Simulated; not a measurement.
# CuNi: magnetic order and moments, part 2 of 2

The task, for CuNi: relax the cell, then find which magnetic order is lowest.

DFT PBE, scalar-relativistic, plane waves, PAW for the base; runs at other levels say so in their headings and inputs. Steps at another level of theory say so in their titles or inputs.

## Step 6: Magnetic start: antiferromagnetic, doubled cell, propagation vector (0, 0, 1/2)

File input.yaml:

```yaml
crystal:
  lattice:
    - [2.5082169582, 0.0, 0.0]
    - [0.0, 2.5082169582, 0.0]
    - [0.0, 0.0, 7.2072842022]
  atoms:
    - { symbol: Ni, position: [0.0, 0.0, 0.0], spin: 1.0 }
    - { symbol: Cu, position: [0.5, 0.5, 0.25] }
    - { symbol: Ni, position: [0.0, 0.0, 0.5], spin: -1.0 }
    - { symbol: Cu, position: [0.5, 0.5, 0.75] }
basis:
  ecutwfc: 420
kpoints:
  mp_grid: { grid: [16, 16, 6] }
hamiltonian:
  xc: pbe
scf:
  occupations: { method: gaussian, width: 0.1 }
  lower_state_search: "off"
output:
  forces: true
  stress: true
  eigenvalues: true
  populations: true
magnetization:
  spin_polarized: true
```

Command:

```
$ dft run input.yaml --threads 1 --pin off --max-ram 2560MiB --backend cpu --events-out ev --progress --plain --runs-dir out
```

The program printed, shortened:

```text
Warning: RAYON_NUM_THREADS=1 ignored (pool sized by the plan → 1); use --threads N
[...]
Pseudopotentials: kind: paw
Pseudopotential: Ni, paw, valence charge 18, recommended cutoff 420 eV (normal), Ni.paw
Pseudopotential: Cu, paw, valence charge 19, recommended cutoff 420 eV (normal), Cu.paw
Functional definition: PBE
[...]
Crystal: 4 atoms, lattice volume = 45.342 Å³
Basis set: ecut = 420 eV, 889 PW (Γ), exchange–correlation on 36×36×100 points (8 copies of the dense FFT grid, shifted against one another)
Bands: 46, of which v1, the nominal top of the filled ones, is band 37 counted from 1 (36 counted from 0)
Symmetry: 16 space group operations
Space group: P4/mmm (ITA 123), of the structure as read, at distance tolerance 3.6e-5 Å
Magnetic group: BNS 123.348 (UNI 1008), of the structure as read, at distance tolerance 3.6e-5 Å
k-points: 180 of 1536
[...]
Starting moments: Σ|m| = 2 μB on 2 of 4 sites
Starting magnetic order: antiferromagnet; a translation exchanges its spin sublattices: spin-degenerate at every k-point
[...]
WARN: the starting moments were not kept: the SCF closed with an absolute magnetisation of 1.9e-5 μB, where they sum to 2 μB in size (2 sites). That is at most 0.1 of that sum. Measured as dr2_m measures the in/out step, that magnetisation stands 4.8e-10 eV from none, at or under the [...]
Spin contamination: 0.0000 ħ² per cell (⟨S²⟩ above its minimum at these occupations)
Per-site moments (μB) at R_I (Å): [(-9.157546341573765e-6, 1.0346394952575), (9.973324201733683e-16, 1.0346394952575), (9.157546341573765e-6, 1.0346394952575), (-9.973323614798805e-16, 1.0346394952575)]
Free energy (F): -24929.594962 eV
[...]
E sigma→0 (E₀):  -24929.583209 eV
Entropy (-TS):   -0.023505 eV (-5.876 meV/atom)
Fermi energy:    17.153867 eV
[...]
--- Forces (eV/Å), atoms counted from 1 ---
  atom   1  Ni    -0.00000000     0.00000000     0.00000000
  atom   2  Cu     0.00000000    -0.00000000     0.00000000
  atom   3  Ni     0.00000000     0.00000000     0.00000000
  atom   4  Cu     0.00000000    -0.00000000    -0.00000000
[...]
--- Stress (GPa, compression-positive) ---
        0.026629      -0.000000       0.000000
       -0.000000       0.026629       0.000000
        0.000000       0.000000       0.008128
  P = ⅓ Tr σ = 0.0205 GPa (0.205 kbar)
--- Band table (eV; the first three rows and the last of 360) ---
[...]
--- Löwdin populations: 4 sites ---
  site symbol       q [e]    m [muB]
     0     Ni     17.8672    -0.0000
     1     Cu     18.7422    -0.0000
     2     Ni     17.8672     0.0000
     3     Cu     18.7422    -0.0000
  spilling = 0.010556 (of n_electrons = 74.000000)
```

It took 55 s on 1 thread of Arm Neoverse V1, shared host; peak memory 0.63 GiB.

Result: -6232.3958 eV/atom at zero smearing, pressure 0.02 GPa and no gap on the mesh. The moments have vanished. The log warns that the starting moments were lost.

## Step 7: Which state is lowest

All runs keep the base geometry. A propagation vector, in units of the reciprocal vectors, doubles the cell. Energies are extrapolated to zero smearing. The moments by site are integrated in spheres around the atoms, sized by the neighbour distance.

| start | ends | energy above the lowest (meV/atom) | site moments (μB) | gap on the mesh (eV) | pressure (GPa) | CPU time |
| --- | --- | --- | --- | --- | --- | --- |
| no spin | non-magnetic (imposed) | 0.00 | none | metal | 0.0 | 9.7 s |
| large parallel starting moments | non-magnetic | 0.00 | none over 0.05 | metal | 0.0 | 68 s |
| antiferromagnetic, doubled cell, propagation vector (0, 0, 1/2) | non-magnetic | 0.00 | none over 0.05 | metal | 0.0 | 55 s |

## Step 8: Magnetic start with r2SCAN: no spin polarisation

File input.yaml:

```yaml
crystal:
  lattice:
    - [2.5082169582, 0.0, 0.0]
    - [0.0, 2.5082169582, 0.0]
    - [0.0, 0.0, 3.6036421011]
  atoms:
    - { symbol: Ni, position: [0.0, 0.0, 0.0] }
    - { symbol: Cu, position: [0.5, 0.5, 0.5] }
basis:
  ecutwfc: 500
kpoints:
  mp_grid: { grid: [16, 16, 12] }
hamiltonian:
  xc: r2scan
scf:
  occupations: { method: gaussian, width: 0.1 }
  lower_state_search: "off"
output:
  forces: true
  stress: true
  eigenvalues: true
```

Command:

```
$ dft run input.yaml --threads 1 --pin off --max-ram 2560MiB --backend cpu --events-out ev --progress --plain --runs-dir out
```

The program printed, shortened:

```text
Warning: RAYON_NUM_THREADS=1 ignored (pool sized by the plan → 1); use --threads N
[...]
[... 1 set-up line as earlier in the session ...]
Pseudopotential: Ni, paw, valence charge 18, recommended cutoff 500 eV (meta_gga), Ni.paw
Pseudopotential: Cu, paw, valence charge 19, recommended cutoff 500 eV (meta_gga), Cu.paw
Functional definition: r2SCAN
[...]
Crystal: 2 atoms, lattice volume = 22.671 Å³
Basis set: ecut = 500 eV, 585 PW (Γ), exchange–correlation on 80×80×108 points (64 copies of the dense FFT grid, shifted against one another)
Bands: 23, of which v1, the nominal top of the filled ones, is band 19 counted from 1 (18 counted from 0)
[... 2 set-up lines as earlier in the session ...]
k-points: 315 of 3072
[...]
SCF iter   1: F=-12476.258861 eV  HF=-12476.311377 eV  |F-HF|=5.25e-2  |Δ(HF+E_count)|=         —  Δρ=3.55e-2  dr2=1.53e-1  dr2_τ=3.49e-2  ethr=1.77e-3  ⟨swp⟩=5.3  Hψ=28509  notcnv=0
[...]
SCF iter   9: F=-12476.343155 eV  HF=-12476.343155 eV  |F-HF|=5.52e-9  |Δ(HF+E_count)|=   1.16e-8  Δρ=8.58e-6  dr2=1.04e-8  dr2_τ=5.55e-10  ethr=2.70e-10  ⟨swp⟩=5.6  Hψ=33209  notcnv=0
[...]
SCF converged after 9 iterations
Free energy (F): -12476.343155 eV
[...]
E sigma→0 (E₀):  -12476.337910 eV
Entropy (-TS):   -0.010491 eV (-5.245 meV/atom)
Fermi energy:    16.910958 eV
[...]
--- Forces (eV/Å), atoms counted from 1 ---
  atom   1  Ni    -0.00000000     0.00000000     0.00000000
  atom   2  Cu     0.00000000    -0.00000000    -0.00000000
[...]
--- Stress (GPa, compression-positive) ---
       -7.556508      -0.000000      -0.000000
       -0.000000      -7.556508      -0.000000
       -0.000000      -0.000000      -7.387416
  P = ⅓ Tr σ = -7.5001 GPa (-75.001 kbar)
--- Band table (eV; the first three rows and the last of 315) ---
[... band rows left out ...]
[...]
```

It took 24 s on 1 thread of Arm Neoverse V1, shared host; peak memory 0.49 GiB.

Result: -6238.1690 eV/atom at zero smearing, pressure -7.50 GPa and no gap on the mesh.

## Step 9: Magnetic start with r2SCAN: large parallel starting moments

Changes to input.yaml since step 8:

```diff
@@ -6,3 +6,3 @@
   atoms:
-    - { symbol: Ni, position: [0.0, 0.0, 0.0] }
+    - { symbol: Ni, position: [0.0, 0.0, 0.0], spin: 2.5 }
     - { symbol: Cu, position: [0.5, 0.5, 0.5] }
@@ -21 +21,4 @@
   eigenvalues: true
+  populations: true
+magnetization:
+  spin_polarized: true
```

Command:

```
$ dft run input.yaml --threads 1 --pin off --max-ram 2560MiB --backend cpu --events-out ev --progress --plain --runs-dir out
```

The program printed, shortened:

```text
Warning: RAYON_NUM_THREADS=1 ignored (pool sized by the plan → 1); use --threads N
[...]
[... 4 set-up lines as earlier in the session ...]
[...]
Crystal: 2 atoms, lattice volume = 22.671 Å³
Basis set: ecut = 500 eV, 585 PW (Γ), exchange–correlation on 80×80×108 points (64 copies of the dense FFT grid, shifted against one another)
Bands: 24, of which v1, the nominal top of the filled ones, is band 19 counted from 1 (18 counted from 0)
[... 2 set-up lines as earlier in the session ...]
Magnetic group: BNS 123.339 (UNI 999), of the structure as read, at distance tolerance 2.8e-5 Å
k-points: 315 of 3072
[...]
Starting moments: Σ|m| = 2.5 μB on 1 of 2 sites
[...]
Absolute magnetization: 0.4694 μB (∫|ρ↑−ρ↓|, with the PAW one-centre terms)
Spin contamination: 0.0112 ħ² per cell (⟨S²⟩ above its minimum at these occupations)
Per-site moments (μB) at R_I (Å): [(0.38252736297675605, 1.0346394952575), (0.024832744779000587, 1.0346394952575)]
Free energy (F): -12476.352761 eV
[...]
E sigma→0 (E₀):  -12476.347937 eV
Entropy (-TS):   -0.009649 eV (-4.825 meV/atom)
Fermi energy:    17.000756 eV
[...]
--- Forces (eV/Å), atoms counted from 1 ---
  atom   1  Ni    -0.00000000     0.00000000     0.00000000
  atom   2  Cu     0.00000000    -0.00000000    -0.00000000
[...]
--- Stress (GPa, compression-positive) ---
       -6.690095      -0.000000      -0.000000
       -0.000000      -6.690095      -0.000000
       -0.000000      -0.000000      -7.319855
  P = ⅓ Tr σ = -6.9000 GPa (-69.000 kbar)
--- Band table (eV; the first three rows and the last of 630) ---
[... band rows left out ...]
[...]
--- Löwdin populations: 2 sites ---
  site symbol       q [e]    m [muB]
     0     Ni     17.8659     0.3707
     1     Cu     18.7494     0.0314
  spilling = 0.010397 (of n_electrons = 37.000000)
```

Run time: 2.3 min. Hardware: 1 thread of Arm Neoverse V1, shared host; peak memory 0.61 GiB.

This run gives -6238.1740 eV/atom at zero smearing, pressure -6.90 GPa and no gap on the mesh. Site moments in spheres: Ni +0.38 μB; cell moment 0.37 μB. The log warns that the state wasn't tested for a lower one.

## Step 10: Which state is lowest with r2SCAN

All runs keep the base geometry. Energies are extrapolated to zero smearing. Site moments are spin moments in atom-centred spheres that scale with the neighbour distance.

| start | ends | energy above the lowest (meV/atom) | site moments (μB) | gap on the mesh (eV) | pressure (GPa) | CPU time |
| --- | --- | --- | --- | --- | --- | --- |
| large parallel starting moments | ferromagnetic | 0.00 | Ni +0.38 | metal | -6.9 | 2.3 min |
| no spin | non-magnetic (imposed) | 5.01 | none | metal | -7.5 | 24 s |

## Step 11: Outcome

The summary covers parts 1 to 2. Changes of volume or cell count from the first structure of part 1.

| quantity | value |
| --- | --- |
| relaxed cell | a = 2.508 Å, b = 2.508 Å, c = 3.604 Å, α = 90.00°, β = 90.00°, γ = 90.00° |
| space group (0.01 Å) | P4/mmm (No. 123) |
| volume | 11.34 Å³/atom |
| formation energy (elements from runs with the same settings, not shown) | +0.05 eV/atom |
| magnetic state | non-magnetic from all starts in the table |
| lowest state with r2SCAN | ferromagnetic; moments Ni +0.38 μB; metal |

**Reading.** The volume hardly moved (-0.3 %). The shape changed too: the edges of the input's cell moved by -1.9, -1.9, +3.6 %. All starts in the table end without moments: as far as tried, the cell is non-magnetic at this level. Lowest with r2SCAN: the ferromagnetic state (site moments Ni +0.38 μB); the best non-magnetic state lies 5.01 meV/atom higher. Only these starts were tried, so a lower state is not ruled out. The magnetic state reached may not be the lowest one. 
